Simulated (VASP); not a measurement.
**A VASP 6.6.1 single-point calculation on Mg2Sn**

INCAR

```
ISIF = 2
LREAL = .FALSE.
ISMEAR = -1
LWAVE = .FALSE.
PREC = Accurate
NELECT = 17.98
ENCUT = 520
IBRION = -1
GGA = PE
LCHARG = .FALSE.
SIGMA = 0.02
EDIFF = 1E-7
NSW = 0
LASPH = .TRUE.
NELM = 120
NBANDS = 16
```

KPOINTS

```
KPOINTS created by Atomic Simulation Environment
0
Gamma
6 6 6
0 0 0
```

POSCAR

```
Sn Mg
 1.0000000000000000
     0.0000000000000000    3.3799352820999999    3.4137346349000000
     3.3799352820999999    0.0000000000000000    3.4137346349000000
     3.3799352820999999    3.3799352820999999    0.0000000000000000
 Sn  Mg
   1   2
Cartesian
  0.0000000000000000  0.0000000000000000  0.0000000000000000
  1.6899676410500000  1.6899676410500000  1.7068673174500000
  5.0699029231500008  5.0699029231500008  5.1206019523500004
```

The recommended PBE PAW datasets give the neutral cell 18 valence electrons.

Command

```
mpirun -np 1 vasp_std
```

Q: Predict the outcome of this run.

A: It converged. Results: pressure 0.2 GPa.

OSZICAR

```
N       E                     dE             d eps       ncg     rms          rms(c)
DAV:   1     0.920662376955E+02    0.92066E+02   -0.77628E+03   976   0.110E+03
DAV:   2    -0.134837000671E+00   -0.92201E+02   -0.89790E+02  1016   0.296E+02
DAV:   3    -0.758789065622E+01   -0.74531E+01   -0.73864E+01  1304   0.741E+01
DAV:   4    -0.777309035348E+01   -0.18520E+00   -0.18518E+00  1072   0.125E+01
DAV:   5    -0.778082743695E+01   -0.77371E-02   -0.77370E-02  1480   0.237E+00    0.321E+00
DAV:   6    -0.754731500170E+01    0.23351E+00   -0.20700E-01  1200   0.187E+00    0.179E+00
DAV:   7    -0.748430364288E+01    0.63011E-01   -0.19602E-01  1224   0.258E+00    0.461E-01
DAV:   8    -0.748597164518E+01   -0.16680E-02   -0.17319E-02  1200   0.146E+00    0.195E-01
DAV:   9    -0.748621186707E+01   -0.24022E-03   -0.16359E-03  1280   0.458E-01    0.501E-02
DAV:  10    -0.748618540871E+01    0.26458E-04   -0.17204E-04  1120   0.845E-02    0.216E-02
DAV:  11    -0.748619924941E+01   -0.13841E-04   -0.80140E-05  1048   0.712E-02    0.137E-02
DAV:  12    -0.748619915407E+01    0.95341E-07   -0.26217E-06  1280   0.136E-02    0.123E-02
DAV:  13    -0.748619914686E+01    0.72057E-08   -0.81930E-07  1104   0.881E-03
   1 F= -.74861991E+01 E0= -.74859459E+01  d E =-.506510E-03
```

The cell is charged and sits in a uniform background.

On sound settings PBE gives a gap of -0.23 eV on its mesh and a pressure of 0.5 GPa for the intended cell.

Time and hardware: the VASP run behind this (3 atoms in its input) took 28 s of wall time on one MPI rank of Intel Xeon Platinum 8488C. The host was shared with other jobs, which can slow a run.
